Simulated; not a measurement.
The calculation used DFT PBE, scalar-relativistic, plane waves, PAW. Several structures of RbLaSn3 were relaxed, and the powder pattern of one of them was computed from 10° to 70° in 2θ (λ = 1.5406 Å; lines under 1 % are left out).

Cu Kα1 powder pattern (kinematic, no thermal factors).
```
2θ (°)  relative intensity
 14.79                  97
 21.58                  61
 24.20                 100
 26.26                  45
 29.83                  91
 32.64                  27
 34.23                  78
 34.87                  35
 37.11                  87
 37.83                  34
 41.38                  14
 42.90                   4
 43.97                  16
 45.42                  45
 46.64                   9
 47.13                  10
 48.51                  34
 48.91                  30
 49.57                   7
 50.81                  14
 51.94                   8
 53.67                  21
 54.04                  12
 54.66                   1
 56.88                   9
 57.31                   7
 59.37                  10
 60.12                   9
 63.11                  22
 64.00                  20
 64.65                  10
 65.06                  10
 66.03                   8
 66.42                  15
 67.53                   5
 67.85                   9
 68.32                  19
 69.40                   3
```

Question: Which structure gives it?
A.

```
Rb La Sn
1.0
     5.30641    0.00000    0.00000
     0.00000    5.30641    0.00000
     0.00000    0.00000    6.75418
Rb La Sn
1 1 3
Direct
  0.50000 0.50000 0.65357
  0.00000 0.00000 0.94288
  0.50000 0.00000 0.21608
  0.00000 0.50000 0.21608
  0.00000 0.00000 0.45011
```

B.

```
Rb La Sn
1.0
     3.36635   -4.46080    0.00000
     3.36635    4.46080    0.00000
    -1.84097    0.00000    6.47684
Rb La Sn
1 1 3
Direct
  0.01917 0.01917 0.01915
  0.62064 0.62064 0.41331
  0.34326 0.01916 0.56089
  0.49002 0.49002 0.88318
  0.01916 0.34326 0.56089
```

C.

```
Rb La Sn
1.0
     4.11534    2.37599    3.67502
    -4.11534    2.37599    3.67502
     0.00000   -4.75199    3.67502
Rb La Sn
1 1 3
Cartesian
  0.0000 0.0000 0.3777
  0.0000 0.0000 6.9434
  0.0000 1.6638 3.9321
  1.4409 -0.8319 3.9321
  -1.4409 -0.8319 3.9321
```

Answer: C. Its strongest line, at 2θ = 24.20°, has d = λ/(2 sin θ) = 3.675 Å and is the (0 0 3) reflection of the conventional R3m cell with a = 8.231 Å, c = 11.025 Å. The others have their strongest lines at 27.2° (A); 27.2° (B).

The cells needn't be stable.
